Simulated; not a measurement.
The elements of this relaxed trial crystal are hidden behind letters.

```
lattice vectors (Å)
   3.2168    0.0000    0.0000
  -1.6084    2.7859    0.0000
   0.0000    0.0000   15.7475
fractional positions
X 0.0000 0.0000 0.1875
X 0.0000 0.0000 0.6875
X 0.3333 0.6667 0.5207
X 0.6667 0.3333 0.0207
X 0.3333 0.6667 0.8540
X 0.6667 0.3333 0.3540
Z 0.0000 0.0000 0.3126
Z 0.0000 0.0000 0.8126
Z 0.3333 0.6667 0.9792
Z 0.6667 0.3333 0.4792
Z 0.3333 0.6667 0.6459
Z 0.6667 0.3333 0.1459
```

Method: DFT PBE, scalar-relativistic, plane waves, PAW. The final run on the 12-atom cell used 420 eV, a Γ-centred 12×12×2 mesh, 0.02 eV smearing and no spin polarisation.

- Space group: P6_3mc (No. 186)
- Conventional cell: a = 3.217 Å, c = 15.748 Å
- Volume per atom: 11.76 Å³
- Density: 5.91 g/cm³
- Energy over the elements: −0.439 eV/atom
- Gap on the 12×12×2 mesh of the 12-atom cell: 1.59 eV

Energies are uncorrected and count from the elements' standard states at the same level.

Task: X is a p-block element of period 4 and Z is a p-block element of period 2. Which elements are they?

Result: X = Ga, Z = N, so the formula is GaN. Density times volume gives a mean mass of 5.91 × 11.76/1.6605 = 41.9 u per atom, and this set has 41.9 u. Among the elements that the hints allow, noble gases aside, only these give it. Ga on its first site has 4 N at 1.97 Å; around Ga on its second site lie 4 N at 1.97 Å; around N on its first site lie 4 Ga at 1.97 Å; 3 more sites not described.

Kohn–Sham gaps at this level usually fall short of measured ones. A later test with randomly moved atoms came back to the same energy, though modes that don't fit the test's cell weren't probed.

Wall times with 12 atoms in the input, where recorded: PBE single point, 1.5 s; PBE cell relaxation, 23 s. They ran on 4 threads of Arm Neoverse V2. Launch command: `dft run input.yaml --threads 4 --pin off --max-ram 8192MiB --backend cpu --events-out ev --progress --plain --runs-dir out`. Each time covers all that its run computed. The hosts were shared, so the times are rough. The program was a development build.
